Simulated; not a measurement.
# CdGeAs2: how the settings move a single-point run

Question: which choices in the input matter for CdGeAs2? The cell is built on a prototype (ordering on zincblende) and needn't be the phase found in nature.

Method: reference: DFT, PBEsol, plane waves, PAW.

### Step 1. The starting structure

It takes space group P-4m2 (No. 115, tetragonal). The conventional cell has a = 4.076 Å, b = 4.076 Å, c = 6.118 Å, α = 90.00°, β = 90.00°, γ = 90.00°. Around Cd (site symmetry -4m2) lie 4 As at 2.61 Å. As (site symmetry 2mm) has 2 Ge at 2.49 Å and 2 Cd at 2.61 Å as nearest neighbours. Ge (site symmetry -4m2) has 4 As at 2.49 Å as nearest neighbours.

As a file:

```cif
data_structure
_symmetry_space_group_name_H-M 'P-4m2'
_symmetry_Int_Tables_number 115
_cell_length_a 4.0764
_cell_length_b 4.0764
_cell_length_c 6.1183
_cell_angle_alpha 90.000
_cell_angle_beta 90.000
_cell_angle_gamma 90.000
_cell_volume 101.67
loop_
_atom_site_label
_atom_site_type_symbol
_atom_site_symmetry_multiplicity
_atom_site_Wyckoff_symbol
_atom_site_fract_x
_atom_site_fract_y
_atom_site_fract_z
_atom_site_occupancy
Cd1 Cd 1 a 0.00000 0.00000 0.00000 1
As1 As 2 g 0.00000 0.50000 0.26723 1
Ge1 Ge 1 c 0.50000 0.50000 0.50000 1
```

### Step 2. The reference run

input.yaml reads:

```yaml
crystal:
  lattice:
    - [4.076371712, 0.0, 0.0]
    - [0.0, 4.076371712, 0.0]
    - [0.0, 0.0, 6.1183213177]
  atoms:
    - { symbol: Cd, position: [0.0, 0.0, 0.0] }
    - { symbol: As, position: [0.0, 0.5, 0.2672334419] }
    - { symbol: Ge, position: [0.5, 0.5, 0.5] }
    - { symbol: As, position: [0.5, 0.0, 0.7327665581] }
kpoints:
  mp_grid: { grid: [4, 4, 4] }
hamiltonian:
  xc: pbesol
scf:
  occupations: { method: fermi_dirac, width: 0.02 }
  n_extra_bands: 5
output:
  forces: true
  stress: true
  eigenvalues: true
```

Command:

```console
dft run input.yaml --threads 4 --pin off --max-ram 3686MiB --backend cpu --events-out ev --progress --plain --runs-dir out
```

The program printed (excerpt; [...] marks lines left out):

```text
Warning: RAYON_NUM_THREADS=4 ignored (pool sized by the plan → 4); use --threads N
scf.n_extra_bands = 5 over 32 filled bands (N_el = 64.0): the run solves 37 bands
[...]
Pseudopotentials: kind: paw
Pseudopotential: Cd, paw, valence charge 20, recommended cutoff 420 eV (normal), Cd.paw
Pseudopotential: As, paw, valence charge 15, recommended cutoff 420 eV (normal), As.paw
Pseudopotential: Ge, paw, valence charge 14, recommended cutoff 420 eV (normal), Ge.paw
Functional definition: PBEsol
[...]
Crystal: 4 atoms, lattice volume = 101.667 Å³
Basis set: ecut = 420 eV, 1981 PW (Γ), exchange–correlation on 60×60×90 points (8 copies of the dense FFT grid, shifted against one another)
Bands: 37, of which v1, the nominal top of the filled ones, is band 32 counted from 1 (31 counted from 0)
Symmetry: 8 space group operations
Space group: P-4m2 (ITA 115), of the structure as read, at distance tolerance 4.7e-5 Å
k-points: 18 of 64 (time reversal used)
[...]
SCF iter   1: F=—  HF=-22063.503798 eV  |F-HF|=—  |Δ(HF+E_count)|=         —  Δρ=3.42e-3  dr2=1.38e-2  ethr=1.77e-3  ⟨swp⟩=6.0  Hψ=2352  notcnv=0
[...]
SCF iter   7: F=-22063.500108 eV  HF=-22063.500108 eV  |F-HF|=2.68e-8  |Δ(HF+E_count)|=   5.27e-8  Δρ=3.73e-6  dr2=1.91e-8  ethr=1.56e-10  ⟨swp⟩=4.0  Hψ=2142  notcnv=0
[...]
SCF converged after 7 iterations
Free energy (F): -22063.500108 eV
[...]
E sigma→0 (E₀):  -22063.498577 eV
Entropy (-TS):   -0.003062 eV (-0.765 meV/atom)
Fermi energy:    8.562851 eV
[...]
--- Forces (eV/Å), atoms counted from 1 ---
  atom   1  Cd    -0.00000000     0.00000000     0.00000000
  atom   2  As     0.00000000    -0.00000000    -0.10646976
  atom   3  Ge     0.00000000     0.00000000     0.00000000
  atom   4  As     0.00000000     0.00000000     0.10646976
[...]
--- Stress (GPa, compression-positive) ---
       -0.141423       0.000000       0.000000
        0.000000      -0.141423      -0.000000
        0.000000      -0.000000      -1.183823
  P = ⅓ Tr σ = -0.4889 GPa (-4.889 kbar)
--- Band table (eV; the first three rows and the last of 18) ---
[...]
```

Run time: 3.5 s. Hardware: 4 threads of Arm Neoverse N1, shared host; peak memory 0.47 GiB.

### Step 3. A run with other settings

Changes to input.yaml since step 2:

```diff
@@ -16,3 +16,3 @@
   occupations: { method: fermi_dirac, width: 0.02 }
-  n_extra_bands: 5
+  n_extra_bands: 0
 output:
```

Command:

```console
dft run input.yaml --threads 4 --pin off --max-ram 3686MiB --backend cpu --events-out ev --progress --plain --runs-dir out
```

The program printed:

```text
Error: inconsistent input (scf.n_extra_bands, scf.occupations.method): n_bands = 32 leaves no empty band above the 32 bands per channel that the deck's 64 electrons occupy, and the occupations search for the Fermi level (a smearing at a finite width, or tetrahedra): a level found among occupied bands alone can fill a metal as an insulator; raise scf.n_extra_bands until at least 33 bands are solved (omitted, it auto-derives to 39) (see scf.n_extra_bands in the input reference)
```

Run time: 0.15 s. Hardware: 4 threads of Arm Neoverse N1, shared host; peak memory 0.12 GiB.

### Step 4. Diagnosis

The run ended at the input check. Its message: «inconsistent input (scf.n_extra_bands, scf.occupations.method): n_bands = 32 leaves no empty band above the 32 bands per channel that the deck's 64 electrons occupy ...»

In the input, scf.n_extra_bands is 0. The band count leaves no room above the highest filled state.

What to do: set scf.n_extra_bands to 5.

### Step 5. Changed: dr2_threshold 1.0e-12

Changes to input.yaml since step 2:

```diff
@@ -17,2 +17,4 @@
   n_extra_bands: 5
+  convergence: { dr2_threshold: 1.0e-12 }
+  max_iter: 98
 output:
```

Command:

```console
dft run input.yaml --threads 4 --pin off --max-ram 3686MiB --backend cpu --events-out ev --progress --plain --runs-dir out
```

The program printed (excerpt; [...] marks lines left out):

```text
Warning: RAYON_NUM_THREADS=4 ignored (pool sized by the plan → 4); use --threads N
scf.n_extra_bands = 5 over 32 filled bands (N_el = 64.0): the run solves 37 bands
[...]
[... 5 set-up lines as earlier in the session ...]
[...]
Crystal: 4 atoms, lattice volume = 101.667 Å³
Basis set: ecut = 420 eV, 1981 PW (Γ), exchange–correlation on 60×60×90 points (8 copies of the dense FFT grid, shifted against one another)
Bands: 37, of which v1, the nominal top of the filled ones, is band 32 counted from 1 (31 counted from 0)
[... 2 set-up lines as earlier in the session ...]
k-points: 18 of 64 (time reversal used)
[...]
SCF iter   1: F=—  HF=-22063.503798 eV  |F-HF|=—  |Δ(HF+E_count)|=         —  Δρ=3.42e-3  dr2=1.38e-2  ethr=1.77e-3  ⟨swp⟩=6.0  Hψ=2352  notcnv=0
[...]
SCF iter  11: F=-22063.500108 eV  HF=-22063.500108 eV  |F-HF|=7.28e-12  |Δ(HF+E_count)|=  7.28e-12  Δρ=1.15e-8  dr2=1.54e-13  ethr=1.00e-12  ⟨swp⟩=7.1  Hψ=2539  notcnv=0
[...]
SCF converged after 11 iterations
Free energy (F): -22063.500108 eV
[...]
E sigma→0 (E₀):  -22063.498577 eV
Entropy (-TS):   -0.003061 eV (-0.765 meV/atom)
Fermi energy:    8.562816 eV
[...]
--- Forces (eV/Å), atoms counted from 1 ---
  atom   1  Cd    -0.00000000     0.00000000     0.00000000
  atom   2  As     0.00000000    -0.00000000    -0.10646046
  atom   3  Ge     0.00000000     0.00000000     0.00000000
  atom   4  As     0.00000000     0.00000000     0.10646046
[...]
--- Stress (GPa, compression-positive) ---
       -0.141474       0.000000       0.000000
        0.000000      -0.141474      -0.000000
        0.000000      -0.000000      -1.183881
  P = ⅓ Tr σ = -0.4889 GPa (-4.889 kbar)
--- Band table (eV; the first three rows and the last of 18) ---
[...]
```

It took 4.2 s on 4 threads of Arm Neoverse N1, shared host; peak memory 0.47 GiB.

The changed convergence setting doesn't alter the result here (within 0.5 meV/atom). Cost: 11 SCF cycles against 7.

### Step 6. Changed: ecutrho_ratio 12

Changes to input.yaml since step 2:

```diff
@@ -17,2 +17,3 @@
   n_extra_bands: 5
+  max_iter: 95
 output:
@@ -21 +22,3 @@
   eigenvalues: true
+basis:
+  ecutrho_ratio: 12
```

Command:

```console
dft run input.yaml --threads 4 --pin off --max-ram 3686MiB --backend cpu --events-out ev --progress --plain --runs-dir out
```

The program printed (excerpt; [...] marks lines left out):

```text
Warning: RAYON_NUM_THREADS=4 ignored (pool sized by the plan → 4); use --threads N
scf.n_extra_bands = 5 over 32 filled bands (N_el = 64.0): the run solves 37 bands
[...]
[... 5 set-up lines as earlier in the session ...]
[...]
Crystal: 4 atoms, lattice volume = 101.667 Å³
Basis set: ecut = 420 eV, 1981 PW (Γ), exchange–correlation on 96×96×144 points (8 copies of the dense FFT grid, shifted against one another)
Bands: 37, of which v1, the nominal top of the filled ones, is band 32 counted from 1 (31 counted from 0)
[... 2 set-up lines as earlier in the session ...]
k-points: 18 of 64 (time reversal used)
[...]
SCF iter   1: F=—  HF=-22063.503823 eV  |F-HF|=—  |Δ(HF+E_count)|=         —  Δρ=3.42e-3  dr2=1.38e-2  ethr=1.77e-3  ⟨swp⟩=6.1  Hψ=2354  notcnv=0
[...]
SCF iter   7: F=-22063.500098 eV  HF=-22063.500098 eV  |F-HF|=2.70e-8  |Δ(HF+E_count)|=   5.13e-8  Δρ=3.60e-6  dr2=1.88e-8  ethr=1.56e-10  ⟨swp⟩=4.1  Hψ=2148  notcnv=0
[...]
SCF converged after 7 iterations
Free energy (F): -22063.500098 eV
[...]
E sigma→0 (E₀):  -22063.498567 eV
Entropy (-TS):   -0.003062 eV (-0.765 meV/atom)
Fermi energy:    8.562852 eV
[...]
--- Forces (eV/Å), atoms counted from 1 ---
  atom   1  Cd    -0.00000000     0.00000000     0.00000000
  atom   2  As     0.00000000    -0.00000000    -0.10646961
  atom   3  Ge     0.00000000     0.00000000     0.00000000
  atom   4  As     0.00000000     0.00000000     0.10646961
[...]
--- Stress (GPa, compression-positive) ---
       -0.141401       0.000000       0.000000
        0.000000      -0.141401      -0.000000
        0.000000      -0.000000      -1.183806
  P = ⅓ Tr σ = -0.4889 GPa (-4.889 kbar)
--- Band table (eV; the first three rows and the last of 18) ---
[...]
```

Wall time 3.9 s (4 threads of Arm Neoverse N1, shared host); peak memory 0.6 GiB.

Changing the numerical grids leaves the energy as it was (0.0 meV/atom).

### Step 7. Changed: occupations.width 0.05

Changes to input.yaml since step 2:

```diff
@@ -15,3 +15,3 @@
 scf:
-  occupations: { method: fermi_dirac, width: 0.02 }
+  occupations: { method: fermi_dirac, width: 0.05 }
   n_extra_bands: 5
```

Command:

```console
dft run input.yaml --threads 4 --pin off --max-ram 3686MiB --backend cpu --events-out ev --progress --plain --runs-dir out
```

The program printed (excerpt; [...] marks lines left out):

```text
Warning: RAYON_NUM_THREADS=4 ignored (pool sized by the plan → 4); use --threads N
scf.n_extra_bands = 5 over 32 filled bands (N_el = 64.0): the run solves 37 bands
[...]
[... 5 set-up lines as earlier in the session ...]
[...]
Crystal: 4 atoms, lattice volume = 101.667 Å³
Basis set: ecut = 420 eV, 1981 PW (Γ), exchange–correlation on 60×60×90 points (8 copies of the dense FFT grid, shifted against one another)
Bands: 37, of which v1, the nominal top of the filled ones, is band 32 counted from 1 (31 counted from 0)
[... 2 set-up lines as earlier in the session ...]
k-points: 18 of 64 (time reversal used)
[...]
SCF iter   1: F=—  HF=-22063.509834 eV  |F-HF|=—  |Δ(HF+E_count)|=         —  Δρ=3.51e-3  dr2=1.38e-2  ethr=1.77e-3  ⟨swp⟩=5.9  Hψ=2346  notcnv=0
[...]
SCF iter   6: F=-22063.506166 eV  HF=-22063.506166 eV  |F-HF|=1.36e-8  |Δ(HF+E_count)|=   3.24e-7  Δρ=5.84e-6  dr2=4.36e-8  ethr=1.56e-10  ⟨swp⟩=6.4  Hψ=2779  notcnv=0
[...]
SCF converged after 6 iterations
Free energy (F): -22063.506166 eV
[...]
E sigma→0 (E₀):  -22063.499748 eV
Entropy (-TS):   -0.012836 eV (-3.209 meV/atom)
Fermi energy:    8.535070 eV
[...]
--- Forces (eV/Å), atoms counted from 1 ---
  atom   1  Cd    -0.00000000     0.00000000     0.00000000
  atom   2  As     0.00000000    -0.00000000    -0.09278644
  atom   3  Ge     0.00000000     0.00000000     0.00000000
  atom   4  As     0.00000000     0.00000000     0.09278644
[...]
--- Stress (GPa, compression-positive) ---
       -0.099212       0.000000       0.000000
        0.000000      -0.099212      -0.000000
        0.000000      -0.000000      -1.096631
  P = ⅓ Tr σ = -0.4317 GPa (-4.317 kbar)
--- Band table (eV; the first three rows and the last of 18) ---
[...]
```

Wall time 3.1 s (4 threads of Arm Neoverse N1, shared host); peak memory 0.47 GiB.

Changing the smearing leaves the energy as it was (-0.3 meV/atom). Cost: 6 SCF cycles against 7.

### Step 8. Changing settings: dispersion d4

Changes to input.yaml since step 2:

```diff
@@ -14,2 +14,3 @@
   xc: pbesol
+  dispersion: d4
 scf:
```

Command:

```console
dft run input.yaml --threads 4 --pin off --max-ram 3686MiB --backend cpu --events-out ev --progress --plain --runs-dir out
```

The program printed (excerpt; [...] marks lines left out):

```text
Warning: RAYON_NUM_THREADS=4 ignored (pool sized by the plan → 4); use --threads N
scf.n_extra_bands = 5 over 32 filled bands (N_el = 64.0): the run solves 37 bands
[...]
[... 5 set-up lines as earlier in the session ...]
[...]
Crystal: 4 atoms, lattice volume = 101.667 Å³
Basis set: ecut = 420 eV, 1981 PW (Γ), exchange–correlation on 60×60×90 points (8 copies of the dense FFT grid, shifted against one another)
Bands: 37, of which v1, the nominal top of the filled ones, is band 32 counted from 1 (31 counted from 0)
[... 2 set-up lines as earlier in the session ...]
k-points: 18 of 64 (time reversal used)
[...]
SCF iter   1: F=—  HF=-22064.315368 eV  |F-HF|=—  |Δ(HF+E_count)|=         —  Δρ=3.42e-3  dr2=1.38e-2  ethr=1.77e-3  ⟨swp⟩=6.0  Hψ=2352  notcnv=0
[...]
SCF iter   7: F=-22064.311677 eV  HF=-22064.311677 eV  |F-HF|=2.68e-8  |Δ(HF+E_count)|=   5.27e-8  Δρ=3.73e-6  dr2=1.91e-8  ethr=1.56e-10  ⟨swp⟩=4.0  Hψ=2142  notcnv=0
[...]
SCF converged after 7 iterations
Free energy (F): -22064.311677 eV
[...]
E sigma→0 (E₀):  -22064.310146 eV
Entropy (-TS):   -0.003062 eV (-0.765 meV/atom)
Fermi energy:    8.562851 eV
[...]
--- Forces (eV/Å), atoms counted from 1 ---
  atom   1  Cd    -0.00000000     0.00000000     0.00000000
  atom   2  As     0.00000000    -0.00000000    -0.10990786
  atom   3  Ge     0.00000000     0.00000000     0.00000000
  atom   4  As     0.00000000     0.00000000     0.10990786
[...]
--- Stress (GPa, compression-positive) ---
       -1.326922       0.000000       0.000000
        0.000000      -1.326922      -0.000000
        0.000000      -0.000000      -2.373306
  P = ⅓ Tr σ = -1.6757 GPa (-16.757 kbar)
--- Band table (eV; the first three rows and the last of 18) ---
[...]
```

It took 3.6 s on 4 threads of Arm Neoverse N1, shared host; peak memory 0.47 GiB.

The energy moves by -202.9 meV/atom, nearly all of it the dispersion term itself (-202.9 meV/atom); that offset belongs to the model and is no gain or loss of stability; the pressure goes from -0.5 to -1.7 GPa.

### Step 9. Changed: mp_grid.shift [0.5, 0.5, 0.5]

Changes to input.yaml since step 2:

```diff
@@ -11,3 +11,3 @@
 kpoints:
-  mp_grid: { grid: [4, 4, 4] }
+  mp_grid: { grid: [4, 4, 4], shift: [0.5, 0.5, 0.5] }
 hamiltonian:
```

Command:

```console
dft run input.yaml --threads 4 --pin off --max-ram 3686MiB --backend cpu --events-out ev --progress --plain --runs-dir out
```

The program printed (excerpt; [...] marks lines left out):

```text
Warning: RAYON_NUM_THREADS=4 ignored (pool sized by the plan → 4); use --threads N
scf.n_extra_bands = 5 over 32 filled bands (N_el = 64.0): the run solves 37 bands
[...]
[... 5 set-up lines as earlier in the session ...]
[...]
Crystal: 4 atoms, lattice volume = 101.667 Å³
Basis set: ecut = 420 eV, 1981 PW (Γ), exchange–correlation on 60×60×90 points (8 copies of the dense FFT grid, shifted against one another)
Bands: 37, of which v1, the nominal top of the filled ones, is band 32 counted from 1 (31 counted from 0)
[... 2 set-up lines as earlier in the session ...]
k-points: 6 of 64 (time reversal used)
[...]
SCF iter   1: F=—  HF=-22063.659376 eV  |F-HF|=—  |Δ(HF+E_count)|=         —  Δρ=3.52e-3  dr2=2.66e-2  ethr=1.77e-3  ⟨swp⟩=6.0  Hψ=797  notcnv=0
[...]
SCF iter   7: F=-22063.651680 eV  HF=-22063.651680 eV  |F-HF|=3.04e-9  |Δ(HF+E_count)|=   7.24e-7  Δρ=8.51e-6  dr2=7.80e-8  ethr=1.56e-10  ⟨swp⟩=6.8  Hψ=1008  notcnv=0
[...]
SCF converged after 7 iterations
Free energy (F): -22063.651680 eV
[...]
E sigma→0 (E₀):  -22063.651680 eV
Fermi energy:    8.655820 eV
[...]
--- Forces (eV/Å), atoms counted from 1 ---
  atom   1  Cd     0.00000000     0.00000000     0.00000000
  atom   2  As     0.00000000    -0.00000000    -0.22296600
  atom   3  Ge     0.00000000     0.00000000    -0.00000000
  atom   4  As    -0.00000000     0.00000000     0.22296600
[...]
--- Stress (GPa, compression-positive) ---
       -1.270392       0.000000       0.000000
        0.000000      -1.270392       0.000000
        0.000000       0.000000      -0.329154
  P = ⅓ Tr σ = -0.9566 GPa (-9.566 kbar)
--- Band table (eV; the first three rows and the last of 6) ---
[...]
```

It took 1.8 s on 4 threads of Arm Neoverse N1, shared host; peak memory 0.45 GiB.

Changing the k-point mesh moves the energy by -37.9 meV/atom, and the pressure goes from -0.5 to -1.0 GPa, a gap of 1.05 eV opens on the mesh and the largest force goes from 0.11 to 0.22 eV/Å. The energy is not variational in the mesh, so the sign tells nothing. A gap read on a mesh depends on which points the mesh holds, and a coarse mesh shifts the density too. Cost: 1.8 s against 3.5 s.

### Step 10. All runs together

| run | ending | energy change | pressure (GPa) | gap (eV) | force (eV/Å) | cycles | time |
| --- | --- | --- | --- | --- | --- | --- | --- |
| reference | converged | 0 | -0.5 | 0.00 | 0.11 | 7 | 3.5 s |
| 1: n_extra_bands 0 | refused | - | - | - | - | - | 0.15 s |
| 2: dr2_threshold 1.0e-12 | converged | 0.0 meV/atom | -0.5 | 0.00 | 0.11 | 11 | 4.2 s |
| 3: ecutrho_ratio 12 | converged | 0.0 meV/atom | -0.5 | 0.00 | 0.11 | 7 | 3.9 s |
| 4: occupations.width 0.05 | converged | -0.3 meV/atom (σ→0) | -0.4 | 0.00 | 0.09 | 6 | 3.1 s |
| 5: dispersion d4 | converged | -202.9 meV/atom (offset of the dispersion model) | -1.7 | 0.00 | 0.11 | 7 | 3.6 s |
| 6: mp_grid.shift [0.5, 0.5, 0.5] | converged | -37.9 meV/atom | -1.0 | 1.05 | 0.22 | 7 | 1.8 s |

Residual by cycle in the longest SCF loop of each run; runs are numbered as in the table. The quantity is the density residual dr2, in eV.

| cycle | reference | run 2 | run 3 | run 4 | run 5 | run 6 |
| --- | --- | --- | --- | --- | --- | --- |
| 1 | 0.0138 | 0.0138 | 0.0138 | 0.0138 | 0.0138 | 0.0266 |
| 2 | 0.00654 | 0.00654 | 0.00661 | 0.00752 | 0.00654 | 0.00616 |
| 3 | 3.8e-4 | 3.8e-4 | 3.8e-4 | 3.3e-4 | 3.8e-4 | 5.8e-4 |
| 4 | 1.4e-5 | 1.4e-5 | 1.3e-5 | 7.4e-6 | 1.4e-5 | 8.3e-5 |
| 5 | 4.8e-7 | 4.8e-7 | 4.5e-7 | 5.8e-7 | 4.8e-7 | 7.6e-6 |
| 6 | 1.4e-7 | 1.4e-7 | 1.4e-7 | 4.4e-8 | 1.4e-7 | 9.3e-7 |
| 7 | 1.9e-8 | 1.9e-8 | 1.9e-8 | - | 1.9e-8 | 7.8e-8 |
| 8 | - | 6.8e-10 | - | - | - | - |
| 9 | - | 1.9e-11 | - | - | - | - |
| 10 | - | 1.1e-12 | - | - | - | - |
| 11 | - | 1.5e-13 | - | - | - | - |

What this shows: The pressure spans -1.7 to -0.4 GPa over the reference and the converged variants. The gap spans 0.00 to 1.05 eV over the reference and the converged variants (gaps read on unlike meshes, which can miss the band edges). Semilocal functionals close small gaps, so the missing gap need not be the real solid's. Of the variants the dearest is «dr2_threshold 1.0e-12» (4.2 s), the cheapest «mp_grid.shift [0.5, 0.5, 0.5]» (1.8 s), on a shared host. 1 of the 6 altered inputs did not end normally.
